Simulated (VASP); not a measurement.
CaF2: equation of state with PBE

CaF2:

```
CELL_PARAMETERS angstrom
3.58553 0.00000 0.00000
-1.79277 3.10516 0.00000
0.00000 0.00000 4.30609
ATOMIC_POSITIONS crystal
Ca 0.00000 0.00000 0.00000
F 0.33333 0.66667 0.77661
F 0.66667 0.33333 0.22339
```

The cell was built by a generator and needn't be a form met in nature.

```yaml
Program: VASP 6.6.1
Task: equation of state
Functional: PBE
Potentials_or_basis: VASP PAW PBE potentials, release 64 (Ca_sv, F)
Cutoff: 520 eV
k_mesh: 9 × 9 × 6
Occupations: fermi-dirac, width 0.05 eV
Spin: no spin polarisation
```

The equilibrium volume is 16.46 Å³/atom and the bulk modulus at fixed shape and positions is 63 GPa. The pressure derivative of the bulk modulus is 4.5.

Energy against volume, from the lowest point:
| volume (Å³/atom) | energy (meV/atom) |
| --- | --- |
| 15.022 | 29.24 |
| 15.342 | 16.92 |
| 15.661 | 8.18 |
| 15.981 | 2.66 |
| 16.300 | 0.02 |
| 16.620 | 0.00 |
| 16.940 | 2.30 |

All runs of the series together: 15 min on 1 thread of AMD EPYC 7R43 64-Core Processor (Zen 3) (shared host).

Caveat: the cell was scaled at fixed shape and fractional positions, which overstates the stiffness of a crystal with free parameters, most of all of layers and chains.
